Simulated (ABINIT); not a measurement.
Cs2LiP:

```xyz
4
Lattice="4.6191 0.0000 0.0000 -2.3095 4.0002 0.0000 0.0000 0.0000 7.2787" Properties=species:S:1:pos:R:3 pbc="T T T"
Cs    0.0000    2.6668    6.4252
Cs    2.3095    1.3334    2.8339
Li    0.0000    2.6668    3.6156
P     2.3095    1.3334    0.0232
```

The cell was built by a generator and needn't be a form met in nature.

Base run:

| Item | Value |
| --- | --- |
| Program | ABINIT 10.8.3 (patched build) |
| Functional | PBE |
| Potentials or basis | JTH PAW PBE v2.0 |
| Cutoff | 544 eV |
| k mesh | 5 × 5 × 3 |
| Occupations | fermi-dirac, width 0.05 eV |
| Spin | no spin polarisation |

Its results: band gap on the k mesh none (metal or under the smearing width); pressure 9.5 GPa; largest force 1.488 eV/Å.

**Question.** The run is repeated on the same cell with these changes: functional from PBE to AM05; spin from no spin polarisation to spin-orbit coupling, no magnetisation. What comes out?

**Answer.** Band gap on the k mesh none (metal or under the smearing width); pressure 8.5 GPa; largest force 1.321 eV/Å.

Several settings changed at once, so the effect can't be laid on one alone.

Caveats: forces of over 1 eV/Å show positions far from the minimum, so gaps and moduli don't describe the material at rest (some runs); the PAW data sets were made with another functional, which shifts forces and pressure a little (some runs).

Wall time of the runs with 4 atoms in the input: PBE single point, 38 s; AM05 single point with spin-orbit coupling, 5.6 min. They ran on one thread of Arm Neoverse V1. Launch command: `abinit run.abi > log 2>&1`. The times give a sense of scale, and aren't a controlled comparison. The hosts were shared with other jobs.
